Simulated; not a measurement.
Method: DFT PBE, scalar-relativistic, plane waves, PAW. Settings: cutoff 420 eV, Γ-centred meshes spaced at most about 0.3 Å⁻¹, and about 0.25 Å⁻¹ or finer for metals (2π included), Gaussian smearing. No spin polarisation.

All energies are static (0 K, no zero-point motion).

Question: Which of these relaxed structures of As3Se is the lowest in energy?
A.

```
CELL_PARAMETERS angstrom
3.21696 1.85731 4.88270
-3.21696 1.85731 4.88270
0.00000 -3.71462 4.88270
ATOMIC_POSITIONS crystal
As 0.98720 0.51280 0.75000
As 0.75000 0.98720 0.51280
As 0.51280 0.75000 0.98720
As 0.01280 0.48720 0.25000
As 0.25000 0.01280 0.48720
As 0.48720 0.25000 0.01280
Se 0.50000 0.50000 0.50000
Se 0.00000 0.00000 0.00000
```

B.

```
CELL_PARAMETERS angstrom
7.40204 0.00000 0.00000
-3.70102 6.41036 0.00000
0.00000 0.00000 4.25602
ATOMIC_POSITIONS crystal
As 0.15471 0.30943 0.17516
As 0.15471 0.84529 0.17516
As 0.69057 0.84529 0.17516
As 0.84529 0.15471 0.82484
As 0.84529 0.69057 0.82484
As 0.30943 0.15471 0.82484
Se 0.33333 0.66667 0.86255
Se 0.66667 0.33333 0.13745
```

C.

```
CELL_PARAMETERS angstrom
6.61189 0.00000 0.00000
-3.30595 5.72607 0.00000
0.00000 0.00000 5.01320
ATOMIC_POSITIONS crystal
As 0.34214 0.00000 0.64092
As 0.00000 0.34214 0.64092
As 0.00000 0.65786 0.35908
As 0.65786 0.65786 0.64092
As 0.65786 0.00000 0.35908
As 0.34214 0.34214 0.35908
Se 0.66667 0.33333 0.00000
Se 0.33333 0.66667 0.00000
```

D.

```
CELL_PARAMETERS angstrom
5.76100 0.00000 0.00000
0.00000 3.82685 0.00000
-0.70526 0.00000 8.45145
ATOMIC_POSITIONS crystal
As 0.52663 0.25000 0.09998
As 0.47337 0.75000 0.90002
As 0.89509 0.25000 0.66404
As 0.10491 0.75000 0.33596
As 0.96744 0.25000 0.11393
As 0.03256 0.75000 0.88607
Se 0.26476 0.25000 0.56439
Se 0.73524 0.75000 0.43561
```

Answer: D. The next of these, B, lies 38 meV/atom higher. Forms: D P2_1/m; B P-3m1; C P-31m; A R-3c. Counting As atoms around Se (those within 1.25 times the shortest such distance or 1.15 times the sum of covalent radii; a plus sign parts nearer from farther groups; the shortest distance is added where it exceeds 1.18 times the sum of covalent radii): D has Se 1+2; B has Se 3; C has Se 6 from 2.8 Å; A has Se 6. D holds As–As chains (shortest 2.53 Å); B holds As–As units of three or more atoms (shortest 2.48 Å); C holds As–As nets (shortest 2.52 Å) (bonds between like non-metal atoms; other contacts aren't counted). All come from invented guesses. Even the lowest of the cells shown lies +0.04 eV/atom against the elements.

The k mesh leaves some 4 meV/atom of noise in the energy of each metallic cell. Weakly bound directions are ill-defined at this level, which has no dispersion term (P-3m1), and this can change margins and order among such cells. Cells relaxed within their symmetry can be saddle points. Some candidate types were left out of the draw beforehand, so a known form may be missing.
